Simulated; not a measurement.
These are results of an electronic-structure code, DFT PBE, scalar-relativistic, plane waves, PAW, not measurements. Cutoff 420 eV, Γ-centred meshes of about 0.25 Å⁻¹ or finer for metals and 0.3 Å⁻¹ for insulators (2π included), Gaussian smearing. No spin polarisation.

Temperature and zero-point effects are left out.

Two forms of La₂Te₃ were relaxed alike.

A.

```yaml
crystal:
  lattice:
    - [8.38291, 0.00000, 0.00000]
    - [-4.19145, 7.25981, 0.00000]
    - [0.00000, 0.00000, 4.23385]
  atoms:
    - { symbol: La, position: [0.33333, 0.66667, 0.50000] }
    - { symbol: La, position: [0.66667, 0.33333, 0.50000] }
    - { symbol: Te, position: [0.50000, 0.00000, 0.00000] }
    - { symbol: Te, position: [0.00000, 0.50000, 0.00000] }
    - { symbol: Te, position: [0.50000, 0.50000, 0.00000] }
```

B.

```yaml
crystal:
  lattice:
    - [2.34743, 1.35529, 11.16042]
    - [-2.34743, 1.35529, 11.16042]
    - [0.00000, -2.71058, 11.16042]
  atoms:
    - { symbol: La, position: [0.39481, 0.39481, 0.39481] }
    - { symbol: La, position: [0.60519, 0.60519, 0.60519] }
    - { symbol: Te, position: [0.00000, 0.00000, 0.00000] }
    - { symbol: Te, position: [0.22562, 0.22562, 0.22562] }
    - { symbol: Te, position: [0.77438, 0.77438, 0.77438] }
```

Task: Which would you expect to be lower, and how large is the difference?

Result: B is lower, by 26 meV/atom. A has space group P6/mmm (No. 191), 51.5 Å³/atom and no gap on its mesh; B has the tetradymite type, space group R-3m (No. 166), 42.6 Å³/atom and a gap of 1.45 eV. Counting Te atoms around La (those within 1.25 times the shortest such distance or 1.15 times the sum of covalent radii; a plus sign parts nearer from farther groups), A has La 6 and B has La 3+3. Both come from trial cells of a structure search, whose lowest cell (P-4m2, 36.2 Å³/atom) lies 81 meV/atom below the lower of the two.

No dispersion correction is applied, so the spacing and binding between layers, chains or molecules are poorly described (R-3m), and this can change margins and order among such cells. Spin–orbit coupling, which can matter for Te, is left out. Kohn–Sham gaps at this level usually fall short of measured ones. The missing spin–orbit coupling can work the other way here. The zero gap of P6/mmm may come from the functional, which often closes small gaps, or the cell may be a true semimetal. With atoms moved at random, B came back. A had no clear such test and can be a saddle point. Some types were kept out of the candidates beforehand, so the set may lack a known form.

Timing: 3 of the runs behind this (PBE cell relaxation; inputs of 5 atoms) took 52 to 79 s of wall time each, on one thread of Intel Xeon 6975P-C (Granite Rapids). Launch command: `dft run input.yaml --threads 1 --pin off --max-ram 2560MiB --backend cpu --events-out ev --progress --plain --runs-dir out`. The hosts were shared with other jobs. The program was a development build.
